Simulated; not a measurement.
## Ta₅N₆ at a changed volume: Electric field gradients

The cell is a COD entry, relaxed with PBE at fixed cell and then changed (volume scaled by 1.06, ions relaxed).

```yaml
crystal:
  lattice:
    - [5.27752, 0.00000, 0.00000]
    - [-2.63876, 4.57046, 0.00000]
    - [0.00000, 0.00000, 10.55605]
  atoms:
    - { symbol: Ta, position: [0.33333, 0.66667, 0.00000] }
    - { symbol: Ta, position: [0.66667, 0.33333, 0.50000] }
    - { symbol: Ta, position: [0.66667, 0.33333, 0.00000] }
    - { symbol: Ta, position: [0.33333, 0.66667, 0.50000] }
    - { symbol: Ta, position: [0.32333, 0.00000, 0.25000] }
    - { symbol: Ta, position: [0.32333, 0.32333, 0.75000] }
    - { symbol: Ta, position: [0.00000, 0.32333, 0.25000] }
    - { symbol: Ta, position: [0.67667, 0.00000, 0.75000] }
    - { symbol: Ta, position: [0.67667, 0.67667, 0.25000] }
    - { symbol: Ta, position: [0.00000, 0.67667, 0.75000] }
    - { symbol: N, position: [0.34341, 0.00000, 0.62245] }
    - { symbol: N, position: [0.34341, 0.34341, 0.12245] }
    - { symbol: N, position: [0.00000, 0.34341, 0.62245] }
    - { symbol: N, position: [0.65659, 0.00000, 0.12245] }
    - { symbol: N, position: [0.65659, 0.65659, 0.62245] }
    - { symbol: N, position: [0.00000, 0.65659, 0.12245] }
    - { symbol: N, position: [0.00000, 0.65659, 0.37755] }
    - { symbol: N, position: [0.65659, 0.65659, 0.87755] }
    - { symbol: N, position: [0.65659, 0.00000, 0.37755] }
    - { symbol: N, position: [0.00000, 0.34341, 0.87755] }
    - { symbol: N, position: [0.34341, 0.34341, 0.37755] }
    - { symbol: N, position: [0.34341, 0.00000, 0.87755] }
```

Atoms are numbered from 1 in the order listed; like atoms form one site, named after its first atom.

Computed with an electronic-structure code: DFT, PBE, plane waves and PAW, scalar-relativistic, 420 eV cutoff, Γ-centred 8×8×4 k-points, Fermi–Dirac smearing 0.05 eV.

Conventions: |V_zz| ≥ |V_yy| ≥ |V_xx|, η = (V_xx − V_yy)/V_zz, C_Q = eQV_zz/h. Directions are in the Cartesian axes of the cell vectors above, for the atom listed; none is given where the gradient is under 0.02 or η is above 0.95.

(1) Give the quadrupolar parameters of the distinct sites.

## Answers

(1) 

```json
{"site": "Ta1", "first atom": "1", "first shell": "6 N at 2.16 Å", "V_zz (10²¹ V/m²)": "-1.69", "η": "0.00", "direction of V_zz (x, y, z)": "0.00 0.00 1.00"}
{"site": "Ta5", "first atom": "5", "first shell": "6 N at 2.22 Å", "V_zz (10²¹ V/m²)": "-12.56", "η": "0.11", "direction of V_zz (x, y, z)": "1.00 0.00 0.00"}
{"site": "N", "first atom": "11", "first shell": "5 Ta at 2.16–2.22 Å", "V_zz (10²¹ V/m²)": "-0.74", "η": "0.96", "direction of V_zz (x, y, z)": "–"}
```

An axis of threefold or higher order runs through Ta1, so V_zz lies along it and η is zero.

With no gap above 0.1 eV, as in a metal, the gradients converge slowly in k; expect changes of a tenth or more on a denser mesh. Without spin–orbit coupling the gradients at and beside Ta can be off by some per cent, at some sites by more. With these PAW files V_zz is typically within 2 to 3 % of all-electron values, but misses above 10 % occur on Ta. At this changed cell the PBE pressure is -9 GPa. Where η is near 1 the sign of V_zz means little.

The relaxation (5 steps) took 19 s of wall time (70 s of CPU time) and 1.5 GiB at its peak, on 4 threads of AMD EPYC 9R45 (Zen 5) (x86_64; 16 cores open to the job, memory cap 8.0 GiB, no GPU), a shared host with a load of 0.3 a core.
